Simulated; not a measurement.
ScAl₃: phonon heat capacity and phonon entropy against temperature

All results are calculated. Harmonic vibrational free energy, entropy and heat capacity at constant volume, per atom, from the force constants of a q mesh, imaginary modes left out; plane waves with PAW datasets, Gamma-centred k mesh.

Structure of every row (space group Pm-3m, No. 221):
```
ScAl3
1.0
      4.1081     0.0000     0.0000
      0.0000     4.1081     0.0000
      0.0000     0.0000     4.1081
Sc Al
1 3
Direct
  0.00000 0.00000 0.00000
  0.00000 0.50000 0.50000
  0.50000 0.00000 0.50000
  0.50000 0.50000 0.00000
```

Settings of every row: functional PBE; dispersion none; spin none; wave cutoff 420 eV; k mesh 12x12x12; occupations fermi dirac; smearing width 0.15 eV; pressure 0 GPa; phonon method linear response; q mesh 2x2x2.

Limits: coarse q mesh; metal sensitive to the k mesh; the cell comes from a prototype or a list of computed structures and needn't be the stable phase.

```csv
row,temperature (K),phonon heat capacity (kB/atom),phonon entropy (kB/atom),phonon free energy (meV/atom)
1,200,2.362,1.889,31.5
2,300,2.689,2.92,10.5
3,400,2.819,3.714,-18.2
4,500,?,?,?
5,600,2.917,4.88,-92.9
6,700,2.939,5.331,-136.9
7,800,2.953,5.724,-184.6
8,900,2.963,6.073,-235.4
9,1000,2.97,6.385,-289.1
```

Question: what phonon heat capacity and phonon entropy should row 4 give?

Worked fit of phonon heat capacity. At high temperature a harmonic heat capacity falls short of its limit by a term in 1/T², so take t = (100 K / T)². The shown rows have t = 0.25, 0.11111, 0.0625, 0.02778, 0.02041, 0.01562, 0.01235, 0.01. Least squares give phonon heat capacity = 2.9994 − 2.9944 × t + 1.78 × t² kB/atom; a straight line predicts inner rows, each left out in turn, worse (root mean square 0.01 against 0.00054 kB/atom). The rows lie off it by 0.000, 0.000, 0.000, -0.001, 0.000, 0.000, 0.000, 0.000. The constant, 2.9994 kB/atom, is to be held against the harmonic limit of 3 k_B an atom. The withheld row has t = 0.04, so the fit gives 2.9994 − 2.9944 × (0.04) + 1.78 × (0.04)² = 2.882 kB/atom.

The calculation gave 2.882 kB/atom. The fit meets it to the printed digit.

Worked fit of phonon entropy. Entropy rises as the heat capacity times the change of ln T, so take t = ln(T / 300 K). The shown rows have t = -0.4055, 0, 0.2877, 0.6931, 0.8473, 0.9808, 1.0986, 1.204. Least squares give phonon entropy = 2.9366 + 2.67395 × t + 0.16586 × t² kB/atom; a straight line predicts inner rows, each left out in turn, worse (root mean square 0.04 against 0.013 kB/atom). The rows lie off it by 0.009, -0.017, -0.006, 0.010, 0.010, 0.005, -0.001, -0.011 (root mean square 0.0097 kB/atom), a smooth pattern that one more power would take up: the form is only approximate. The slope at t = 0, 2.67 kB/atom, estimates the heat capacity at 300 K. The withheld row has t = 0.5108, so the fit gives 2.9366 + 2.67395 × (0.5108) + 0.16586 × (0.5108)² = 4.346 kB/atom.

The calculation gave 4.351 kB/atom. The fit lies 0.005 kB/atom (0.11 % of the column's range) below it; its largest miss of a shown row is 0.017 kB/atom.

The other values of row 4: phonon free energy -53 meV/atom.

Run time: a run of the PBE phonon calculation behind this took 11 min of wall time on one thread of Intel Xeon Platinum 8259CL (Skylake/Cascade Lake), with a peak memory of 1.2 GiB. Launch command: `dft run input.yaml --threads 1 --pin off --max-ram 2560MiB --backend cpu --events-out ev --progress --plain --runs-dir out`. The host was shared, and the program was a development build.
